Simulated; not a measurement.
# Two states of TiNiO$_{2}$

```
Ti Ni O
1.0
     0.00000    4.94258    0.00000
    -1.42680    0.82376    5.97802
     1.42680    0.82376    5.97802
Ti Ni O
2 2 4
Cartesian
  0.0000 0.0000 0.0000
  0.0000 3.2951 5.9780
  0.0000 1.6475 2.9890
  0.0000 4.9426 8.9670
  0.0000 3.2951 7.9893
  0.0000 4.9426 2.0113
  0.0000 1.6475 9.9447
  0.0000 3.2951 3.9667
```

Method: PBE, with U_eff = 1.81 eV on Ti d (all-electron-ortho-atomic projectors); PAW, plane waves to 420 eV, 4×6×6 Γ-centred mesh, fermi-dirac occupations (width 0.1 eV), atoms fixed.

State A: Ti2 up, Ni3 up, Ni4 up (collinear spin). State B: Ti1 up, Ti2 up, Ni3 up, Ni4 up (collinear spin).

**Question.** Compare the two self-consistent states.

**Answer.** State A is lower by 3.2 meV an atom at zero smearing. So small a gap isn't resolved on this mesh where a state is a metal.

| state | free energy (meV/atom) | largest moment in a small sphere (μB) | net moment (μB/cell) | gap on mesh (eV) | pressure (GPa) | largest force (eV/Å) |
| --- | --- | --- | --- | --- | --- | --- |
| A | 0.0 | 1.07 | 3.54 | metal | 16.9 | 2.57 |
| B | 2.8 | 1.07 | 3.80 | metal | 16.2 | 2.56 |

Origin: a known structure type with other elements, at an estimated volume, so it need not be a known compound. Caveats: the state breaks the symmetry of the cell; another magnetic order, which this cell may not hold, can open a gap; the k mesh is coarse if the cell is a metal; atoms or cell far from equilibrium.

Of two timed runs behind this (inputs of 8 atoms), the shorter took 5.1 min of wall time and the longer 9.4 min, on one thread (processor not recorded). The program was a development build.
